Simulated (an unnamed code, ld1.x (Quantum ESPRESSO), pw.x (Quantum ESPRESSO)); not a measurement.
Cu: does the ultrasoft potential hold in the solid?

```
Element                 : Cu (Z = 29)
Generator               : ld1.x (Quantum ESPRESSO) 7.5
Type                    : ultrasoft
Functional              : PBEsol
Relativity              : scalar-relativistic
Frozen core             : [Ne]
Valence charge          : 19
Reference configuration : 3s2 3p6 3d10 4s1 4p0
Partial waves           : 3s (bound): rcut 0.95, rcutus 1.00 bohr; 4s (bound): rcut 0.95, rcutus 1.00 bohr; 3p (bound): rcut 1.45, rcutus 1.55 bohr; 4p (bound, empty): rcut 1.45, rcutus 1.55 bohr; 3d (bound): rcut 1.45, rcutus 1.55 bohr; 3d channel at 3.1 Ry: rcut 1.45, rcutus 1.55 bohr
Local potential         : all-electron potential smoothed inside 1.15 bohr (lloc = -2)
Core correction         : Bessel-smoothed model core inside 1.00 bohr
Augmentation charge     : PSQ, radius 0.75 bohr
```

Crystal test: bcc Cu in pw.x 7.5, no spin, 16³ k-points, Fermi–Dirac smearing 0.01 Ry, cutoffs 120/900 Ry. The reference is all-electron LAPW (unnamed code) with the same functional, mesh and smearing; V0 and B0 come from Birch–Murnaghan fits to the pressures at five volumes. Errors are pseudo minus all-electron; Δ is the rms difference of the E(V) curves that follow from these fits, minima aligned, over ±6 % about the mean V0. Mesh and smearing are coarse, so the numbers serve the comparison and aren't converged zero-temperature values; the lattice is a test structure that the element need not adopt.

```
V (Å³/atom)  P all-electron (GPa)  P pseudo (GPa)
     10.804                  9.48            1.37
     11.089                  4.31           -5.69
     11.373                 -0.14          -11.50
     11.657                 -3.97          -16.00
     11.942                 -7.25          -19.19
```

All-electron: a0 = 2.833 Å (V0 = 11.36 Å³/atom), B0 = 165.5 GPa.

Pseudopotential: mean pressure error (GPa): -10.69; a0 (Å): 2.790; a0 error (%): -1.51; B0 error (%): +79.3; Δ (meV/atom): 24.2. This is a poor potential for the solid. Atomic configuration tests: 1 of 7 tests not solved or not reliable.

Q: At the middle volume, how do free energy and pressure move when the wave cutoff is lowered (ecutrho held at 900 Ry)?

A:

```json
{"cutoff (Ry)": "54", "shift of F (meV/atom)": "+242.1", "shift of P (GPa)": "-13.98"}
{"cutoff (Ry)": "72", "shift of F (meV/atom)": "+59.5", "shift of P (GPa)": "-1.64"}
{"cutoff (Ry)": "96", "shift of F (meV/atom)": "+12.6", "shift of P (GPa)": "-0.47"}
```

The 8 pw.x runs together took about 8.4 min on one core of a shared server CPU.
